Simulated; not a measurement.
A relaxed cell of BeZn5Se6 is given with its symmetry left out. The cell was found from a structure generator's guess, not taken from experiment.

All numbers below come from DFT PBE, scalar-relativistic, plane waves, PAW. Cutoff 420 eV, Γ-centred mesh, Gaussian smearing, no spin polarisation.

```yaml
crystal:
  lattice:
    - [6.89039, 0.00000, 0.00000]
    - [-3.44520, 5.96726, 0.00000]
    - [0.00000, 0.00000, 6.53934]
  atoms:
    - { symbol: Be, position: [0.00000, 0.00000, 0.00300] }
    - { symbol: Zn, position: [0.66667, 0.33333, 0.00511] }
    - { symbol: Zn, position: [0.33333, 0.66667, 0.00511] }
    - { symbol: Zn, position: [0.00000, 0.32505, 0.50657] }
    - { symbol: Zn, position: [0.67495, 0.67495, 0.50657] }
    - { symbol: Zn, position: [0.32505, 0.00000, 0.50657] }
    - { symbol: Se, position: [0.66667, 0.33333, 0.38427] }
    - { symbol: Se, position: [0.33333, 0.66667, 0.38427] }
    - { symbol: Se, position: [0.00000, 0.00000, 0.35031] }
    - { symbol: Se, position: [0.00000, 0.31013, 0.88606] }
    - { symbol: Se, position: [0.68987, 0.68987, 0.88606] }
    - { symbol: Se, position: [0.31013, 0.00000, 0.88606] }
```

Energies over the elements count from the elements' standard structures at the same level, with no fitted energy shifts.

(1) Find its symmetry and describe it.

(2) How far does it lie from the elements in energy?

(3) Is it a metal?

Results:

(1) P31m (No. 157), with Be and Zn ordered on wurtzite sites. Conventional cell: a = 6.890 Å, c = 6.539 Å. Be has 4 Se at 2.27 Å; Zn on a site of symmetry 3 is surrounded by 4 Se at 2.48–2.50 Å; Zn on a site of symmetry m has 4 Se at 2.46–2.48 Å; around Se on a site of symmetry 3 lie 4 Zn at 2.46–2.48 Å; 2 more sites not described.

(2) −0.714 eV/atom. It lies below the elements, which doesn't yet make it stable against other compounds or structures.

(3) No, the gap on the 6×6×4 mesh is 1.55 eV.

The last run used a 6×6×4 mesh (in the run's order of axes) for its 12-atom cell and Gaussian smearing of 0.02 eV. Kohn–Sham gaps at this level usually fall short of measured ones. The reference form of Se is held partly by dispersion forces, which this level lacks. A structure relaxed within its symmetry needn't be a true minimum.

Wall times with 12 atoms in the input, where recorded: PBE single point, 40 s; PBE cell relaxation (2 runs), 4.6 to 5.5 min each. They ran on one thread of Intel Xeon at 2.5 GHz (Skylake/Cascade Lake). Launch command: `dft run input.yaml --threads 1 --pin off --max-ram 2560MiB --backend cpu --events-out ev --progress --plain --runs-dir out`. This isn't a like-for-like benchmark. The hosts were shared, so the times are rough. The program was a development build.
